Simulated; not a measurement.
# B started on a N site next to N started in the widest void in zincblende BN, 65 atoms, charge 0

All numbers come from an electronic-structure code (PAW, plane waves, no spin–orbit coupling) at the single k point (¼, ¼, ¼) without its symmetry partners. The atoms were relaxed with PBEsol in a fixed cell; other functionals are single points on those atoms unless said otherwise. The valence top and gap of the host come from its small cell on a dense mesh, with the band extrema sought between the mesh points, lined up by the mean potential, PBEsol gap 4.30 eV, HSE06 gap 5.80 eV.

Relaxed structure:

```xyz
65
Lattice="7.2116 0.0000 0.0000 0.0000 7.2116 0.0000 0.0000 0.0000 7.2116" Properties=species:S:1:pos:R:3 pbc="T T T"
B     0.0012    7.2106    7.1725
B     7.2103    7.2081    3.5728
B     0.0341    3.5970    7.2022
B     7.2108    3.6074    3.5722
B     3.5992    0.0318    7.2021
B     3.6096    7.2086    3.5722
B     3.5891    3.5870    7.2090
B     3.5486    3.5460    3.3727
B     4.5019    4.4995    5.0707
B     1.7990    1.7968    7.1735
B     1.8047    1.8025    3.5737
B     1.7628    5.4108    7.2054
B     1.7996    5.4022    3.5724
B     5.4130    1.7605    7.2054
B     5.4044    1.7975    3.5725
B     5.4227    5.4206    7.2066
B     5.4726    5.4699    3.3596
B     1.7965    0.0028    1.7771
B     1.7915    0.0063    5.3700
B     1.7690    3.5985    1.7480
B     1.8016    3.6138    5.3820
B     5.4118    0.0306    1.7453
B     5.3982    7.2074    5.3777
B     5.4282    3.5837    1.7380
B     5.5319    3.4652    5.5860
B     0.0050    1.7943    1.7772
B     0.0086    1.7892    5.3700
B     0.0329    5.4096    1.7452
B     7.2097    5.3960    5.3778
B     3.6007    1.7667    1.7479
B     3.6160    1.7993    5.3820
B     3.5858    5.4260    1.7381
B     3.4674    5.5294    5.5860
N     0.9024    0.9003    0.8709
N     0.9043    0.9020    4.4754
N     0.9015    4.5071    0.8735
N     0.9021    4.5062    4.4777
N     4.5092    0.8992    0.8735
N     4.5085    0.8998    4.4777
N     4.5085    4.5064    0.8693
N     2.6904    2.6882    0.8751
N     2.7368    2.7345    4.4688
N     2.6872    6.3277    0.8676
N     2.6946    6.3177    4.4901
N     6.3299    2.6850    0.8677
N     6.3200    2.6923    4.4903
N     6.3254    6.3232    0.8729
N     6.2870    6.2848    4.4622
N     2.7009    0.8981    2.6790
N     2.6994    0.9089    6.2747
N     2.6377    4.5048    2.5992
N     2.6316    4.5093    6.3603
N     6.3170    0.9036    2.6775
N     6.3169    0.8900    6.2742
N     6.3820    4.5075    2.5956
N     6.3774    4.5054    6.3513
N     0.9002    2.6987    2.6791
N     0.9111    2.6972    6.2747
N     0.9058    6.3148    2.6774
N     0.8922    6.3147    6.2742
N     4.5069    2.6355    2.5992
N     4.5114    2.6295    6.3603
N     4.5096    6.3798    2.5955
N     4.5075    6.3752    6.3513
N     4.5164    4.5141    3.7903
```

Chemical potentials μ are those of reference phases of the elements at zero temperature by the same functional (the usual solids, diamond for C, grey Sn, and the molecules H2, N2, O2, F2, Cl2, Br2 and S8).

```
functional  E(defect) − E(host) − Σ nμ + q·E_VBM (eV)  monopole (eV)  alignment (eV)  formation energy at E_F = VBM (eV)  moment (μB)            wall time, shared host
    PBEsol                                      10.96           0.00            0.00                               10.96          1.0  24 s on NVIDIA H100 (relaxation)
     HSE06                                      11.30           0.00            0.00                               11.30          1.0               26 s on NVIDIA H100
```

HSE06 one-electron levels near the gap (the ten most localised at most), from the host's valence top:

```
level (eV)  spin  filling  atoms sharing it  element of the atom with most weight
     -0.22    up     1.00              44.8                                spread
      0.11  down     1.00              26.5                                spread
      0.58    up     1.00              11.3                                     B
      0.97  down     1.00               9.4                                     B
      2.47    up     1.00               6.9                                     N
      4.96  down     0.00               5.5                                     N
```

All elements are taken at their own reference at once; growth conditions shift these energies, within the limits that competing phases set.

One k point and a cell of this size can leave errors of several tenths of an eV in such numbers.
